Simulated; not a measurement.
# Sc₃V: from a trial structure to a relaxed crystal

All numbers below come from DFT PBE, scalar-relativistic, plane waves, PAW. Cutoff 420 eV, Γ-centred k mesh, Gaussian smearing, collinear spin, first started from parallel moments.

The start puts Sc₃V on the A15 structure type (Pm-3n, No. 223), with V in place of Si, Sc in place of Cr, at a guessed volume.

```xyz
8
Lattice="5.5863 0.0000 0.0000 0.0000 5.5863 0.0000 0.0000 0.0000 5.5863" Properties=species:S:1:pos:R:3 pbc="T T T"
Sc    0.0000    2.7932    1.3966
Sc    0.0000    2.7932    4.1897
Sc    1.3966    0.0000    2.7932
Sc    4.1897    0.0000    2.7932
Sc    2.7932    4.1897    0.0000
Sc    2.7932    1.3966    0.0000
V     0.0000    0.0000    0.0000
V     2.7932    2.7932    2.7932
```

Cell and atoms relax at zero pressure; the relaxation can't lower the symmetry of the start.

Energies over the elements count from the elements' standard structures at the same level, with no empirical corrections.

**Question.** Which crystal results?

**Answer.** It keeps Pm-3n (No. 223). The result has the A15 structure. Conventional cell: a = 5.661 Å. Sc is coordinated by 2 Sc at 2.83 Å, 4 V at 3.16 Å and 8 Sc at 3.47 Å; around V lie 12 Sc at 3.16 Å.

```
Sc V
1.0
     5.66093    0.00000    0.00000
     0.00000    5.66093    0.00000
     0.00000    0.00000    5.66093
Sc V
6 2
Direct
  0.00000 0.50000 0.25000
  0.00000 0.50000 0.75000
  0.25000 0.00000 0.50000
  0.75000 0.00000 0.50000
  0.50000 0.75000 0.00000
  0.50000 0.25000 0.00000
  0.00000 0.00000 0.00000
  0.50000 0.50000 0.50000
```

**Question.** What are its volume, energy, gap and moment?

**Answer.** The volume per atom is 22.68 Å³ and the density is 3.40 g/cm³. The energy over the elements is 0.34 eV/atom, the gap on the 8×8×8 mesh is 0 eV (a metal) and the net moment per atom is 1.26 μB. The largest site moment is 2.95 μB.

The final run used a 8×8×8 mesh on its 8-atom cell and 0.10 eV smearing. For metals, differences of a few meV/atom aren't resolved. A structure relaxed within its symmetry needn't be a true minimum. The steps took about 10 core-minutes in all.

Hardware for the timed run behind this: one thread of Intel Xeon Platinum 8259CL (Skylake/Cascade Lake). The host was shared, and the program was a development build.
